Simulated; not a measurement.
ScPt, a known structure type with other elements, at an estimated volume

```
Pt Sc
1.0
     3.40949    0.00000    0.00000
     0.00000    3.40949    0.00000
     0.00000    0.00000    3.40949
Pt Sc
1 1
Cartesian
  0.0000 0.0000 0.0000
  1.7047 1.7047 1.7047
```

Method: PBE, no spin polarisation; PAW, plane waves to 420 eV, 8×8×8 Γ-centred mesh, methfessel-paxton occupations (width 0.0912 eV), atoms fixed.

Q: Describe some of the short contacts.

A: Pt–Sc at 2.95 Å: least valence density 0.19 e/Å³ and ELF 0.13 there. Pt–Pt at 3.41 Å: least valence density 0.17 e/Å³ and ELF 0.28 there. Sc–Sc at 3.41 Å: least valence density 0.09 e/Å³ and ELF 0.13 there. Both are smooth PAW fields, read partly inside the augmentation spheres.

Q: Is the cell too large or too small?

A: The pressure is -10.6 GPa (compression positive), so with the atoms held at these fractions the cell would first shrink.

Q: What happens at the Fermi level?

A: It is a metal, with about 1.4 states/eV a cell as the mean within 0.25 eV of the Fermi level, mostly Sc d (50 %) and Pt d (21 %).

Q: Are the atoms at rest?

A: The forces vanish by the symmetry of the sites.

Origin: a known structure type with other elements, at an estimated volume, so it need not be a known compound.

Timing: the run behind this (2 atoms in its input) took 8.1 s of wall time on one thread (processor not recorded). The program was a development build.
